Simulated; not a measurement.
Structure relaxation of K₂S₃

Theory: DFT PBE, scalar-relativistic, plane waves, PAW. Cutoff 420 eV, Γ-centred k mesh, Gaussian smearing, no spin polarisation in the final step.

The start puts K₂S₃ on the corundum structure type (R-3c, No. 167), with K in place of Al, S in place of O, at a guessed volume.

```xyz
10
Lattice="3.5135 2.0285 6.3950 -3.5135 2.0285 6.3950 0.0000 -4.0570 6.3950" Properties=species:S:1:pos:R:3 pbc="T T T"
K     0.0000    0.0000   16.3491
K     0.0000    0.0000   12.4284
K     0.0000    0.0000    2.8359
K     0.0000    0.0000    6.7566
S    -1.3615   -2.0285    7.9938
S     2.4375   -0.1648    7.9938
S    -1.0760    2.1933    7.9938
S     1.3615    2.0285   11.1913
S    -2.4375    0.1648   11.1913
S     1.0760   -2.1933   11.1913
```

Cell and atoms relax at zero pressure; the relaxation can't lower the symmetry of the start. After a coarse first stage the cell is made exact in the group found at 0.06 Å.

Formation energies are uncorrected and refer to the elements' standard structures at the same level.

(1) Which crystal results?

(2) What are its volume, energy, density and gap?

## Answers

(1) It keeps R-3c (No. 167), but not the shape of the type it started on. Conventional cell: a = 6.392 Å, c = 28.906 Å. K is coordinated by 6 S at 3.19–3.25 Å; around S lie 2 S at 2.41 Å.

Space group R-3c:H (No. 167). a = 6.392 Å, b = 6.392 Å, c = 28.906 Å, α = 90.00°, β = 90.00°, γ = 120.00°
```
atom site symmetry x y z
   K   12c        3.  0.0000  0.0000  0.3515
   S   18e        .2  0.2180  0.0000  0.2500
```

(2) The volume per atom is 34.09 Å³ and the density is 1.70 g/cm³. The energy over the elements is -0.26 eV/atom. The gap on the 6×6×6 mesh is 0 eV (a metal).

The final run used a 6×6×6 mesh on its 10-atom cell and 0.10 eV smearing. For metals, differences of a few meV/atom aren't resolved. A structure relaxed within its symmetry needn't be a true minimum. The steps took about 5 core-minutes in all.